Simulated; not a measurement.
Theory: DFT PBE, scalar-relativistic, plane waves, PAW. Settings: cutoff 420 eV, Γ-centred meshes spaced at most about 0.3 Å⁻¹, and about 0.25 Å⁻¹ or finer for metals (2π included), Gaussian smearing. No spin polarisation.

Each guess is relaxed in cell and atoms at zero pressure, on a coarse mesh first where it starts far from rest and then on a converged one. The steps can't lower the symmetry of the start, but it can rise. Energies are static (0 K, no zero-point motion).

Two unrelaxed guesses for In2GeO3:

A.

```xyz
6
Lattice="5.4976 0.0000 0.0000 -2.7488 4.7611 0.0000 0.0000 0.0000 3.3032" Properties=species:S:1:pos:R:3 pbc="T T T"
In    0.0000    3.1741    0.0000
In    2.7488    1.5870    0.0000
Ge    0.0000    0.0000    0.0000
O     2.7488    0.0000    1.6516
O     1.3744    2.3805    1.6516
O    -1.3744    2.3805    1.6516
```

B.

```xyz
6
Lattice="5.7025 0.0000 0.0000 -2.8512 4.9385 0.0000 0.0000 0.0000 3.3469" Properties=species:S:1:pos:R:3 pbc="T T T"
In    2.8513    1.6462    1.6735
In    0.0000    3.2924    1.6735
Ge    0.0000    0.0000    1.6735
O    -1.4256    2.4693    0.0000
O     1.4256    2.4693    0.0000
O     2.8512    0.0000    0.0000
```

**Question.** Which guess leads to the lower structure, and by how much?

**Answer.** Both fall into one structure. A: P6/mmm at 14.4 Å³/atom → P6/mmm at 15.0 Å³/atom; B: P6/mmm at 15.7 Å³/atom → P6/mmm at 15.0 Å³/atom. Conventional cell: a = 5.951 Å, c = 2.935 Å. In is surrounded by 6 O at 2.26 Å; Ge has 2 Ge at 2.93 Å and 12 O at 3.32 Å; O is surrounded by 4 In at 2.26 Å, 6 O at 2.93–2.98 Å and 4 Ge at 3.32 Å.

```
In Ge O
1.0
     5.95114    0.00000    0.00000
    -2.97557    5.15384    0.00000
     0.00000    0.00000    2.93482
In Ge O
2 1 3
Direct
  0.33333 0.66667 0.00000
  0.66667 0.33333 0.00000
  0.00000 0.00000 0.00000
  0.50000 0.00000 0.50000
  0.50000 0.50000 0.50000
  0.00000 0.50000 0.50000
```

Ends held by symmetry can be saddle points. This end isn't the lowest form computed: that has space group P-3m1 (No. 164) and lies 236 meV/atom below it. Some candidate types were left out of the draw beforehand, so a known form may be missing.
